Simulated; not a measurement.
Level of theory: DFT PBE, scalar-relativistic, plane waves, PAW. All cells share a 420 eV cutoff and Γ-centred k meshes spaced about 0.3 Å⁻¹ or finer (0.25 for metals, 2π included). No spin polarisation in the final relaxations.

Temperature and zero-point effects are left out. All come from trial cells, and lower structures may exist.

Problem. Order these relaxed structures of Si₆Ru by energy, lowest first, with the energy over the lowest of them.
A.

```xyz
7
Lattice="2.1179 -5.1476 0.0000 2.1179 5.1476 0.0000 0.0000 0.0000 5.5712" Properties=species:S:1:pos:R:3 pbc="T T T"
Si    2.1179    3.2671    4.3624
Si    2.1179   -3.2671    4.3624
Si    2.1179   -3.2671    1.2088
Si    2.1179    3.2671    1.2088
Si    2.1179    1.2718    2.7856
Si    2.1179   -1.2718    2.7856
Ru    0.0000    0.0000    2.7856
```

B.

```xyz
7
Lattice="3.8014 0.0000 0.0000 0.0000 3.8014 0.0000 0.0000 0.0000 7.7724" Properties=species:S:1:pos:R:3 pbc="T T T"
Si    0.0000    1.9007    3.8862
Si    1.9007    0.0000    3.8862
Si    0.0000    1.9007    6.2819
Si    1.9007    0.0000    6.2819
Si    0.0000    1.9007    1.4905
Si    1.9007    0.0000    1.4905
Ru    0.0000    0.0000    0.0000
```

C.

```xyz
7
Lattice="3.9442 0.0000 0.0000 -1.9721 3.4158 0.0000 0.0000 0.0000 10.0884" Properties=species:S:1:pos:R:3 pbc="T T T"
Si    0.0000    2.2772    0.7108
Si    1.9721    1.1386    9.3776
Si    0.0000    2.2772    3.1080
Si    0.0000    0.0000    3.8552
Si    1.9721    1.1386    6.9804
Si    0.0000    0.0000    6.2332
Ru    0.0000    0.0000    0.0000
```

D.

```xyz
7
Lattice="0.0000 5.2299 2.7457 3.6272 0.0000 2.7457 3.6272 5.2299 0.0000" Properties=species:S:1:pos:R:3 pbc="T T T"
Si    2.2991    1.3196    1.7899
Si    1.3281    3.9104    1.7899
Si    4.9552    6.5495    4.5355
Si    5.9263    9.1403    4.5355
Si    3.6272    6.9445    2.4848
Si    3.6272    3.5154    2.4848
Ru    3.6272    5.2299    0.7067
```

Solution. A (0 meV/atom), B (64 meV/atom), D (116 meV/atom), C (134 meV/atom). Forms: A Cmmm; B P4/mmm; D Fmm2; C P-3m1. Counting Si atoms around Ru (those within 1.25 times the shortest such distance or 1.15 times the sum of covalent radii; a plus sign parts nearer from farther groups): A has Ru 8; B has Ru 8; D has Ru 6+4; C has Ru 6. A holds Si–Si bonds in all directions (shortest 2.42 Å); B holds Si–Si units of three or more atoms (shortest 2.40 Å); D holds Si–Si nets (shortest 2.43 Å); C holds Si–Si nets (shortest 2.38 Å).

With atoms moved at random, P4/mmm (by 87 meV/atom) fell into a lower structure. Without a clear test, and held by symmetry: Cmmm, Fmm2 and P-3m1.

Some types were kept out of the candidates beforehand, so the set may lack a known form.

Time and hardware: 8 of the runs behind this (PBE cell relaxation; inputs of 7 atoms) took 13 s to 3.7 min of wall time each (median 77 s), on one thread of AMD EPYC 7R43 (Zen 3). Launch command: `dft run input.yaml --threads 1 --pin off --max-ram 2560MiB --backend cpu --events-out ev --progress --plain --runs-dir out`. The hosts were shared, and the program was a development build.
